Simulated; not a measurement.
**MoC: changes ranked by their effect on the pressure**

```
CELL_PARAMETERS angstrom
0.00000 2.18393 2.18393
2.18393 0.00000 2.18393
2.18393 2.18393 0.00000
ATOMIC_POSITIONS crystal
Mo 0.00000 0.00000 0.00000
C 0.50000 0.50000 0.50000
```

Atom numbers follow the list: Mo1, C2.

The cell was built from the rocksalt type and relaxed in the same program, and has space group Fm-3m; it needn't be a known or the stable phase.

The calculation used DFT, PBE, all-electron LAPW, scalar-relativistic.

Settings: a Γ-centred 16×16×16 k mesh, Fermi–Dirac smearing of 0.08 eV, basis error target 0.25 meV/atom, no spin polarisation.

In this reference run the pressure is -0.1 GPa (positive in compression). Each change below is made alone, on the same k mesh, with fractional coordinates held unless an atom is moved; x, y and z are the Cartesian axes.

(1) One change shifts the pressure by +7.0 GPa. Which?
A. equal xy, yz and zx engineering shear strains of -1.5 %
B. x and y strained by +2 %, z held
C. volume scaled by 0.98
D. volume scaled by 1.02

Results:

(1) C. The others give: volume scaled by 1.02, -6.3 GPa; equal xy, yz and zx engineering shear strains of -1.5 %, +0.1 GPa; x and y strained by +2 %, z held, -11.8 GPa.

Run times: 5 timed runs behind this (inputs of 2 atoms) needed 39 to 59 s of wall time each (median 43 s), on one thread (processor not recorded). The program was a development build.
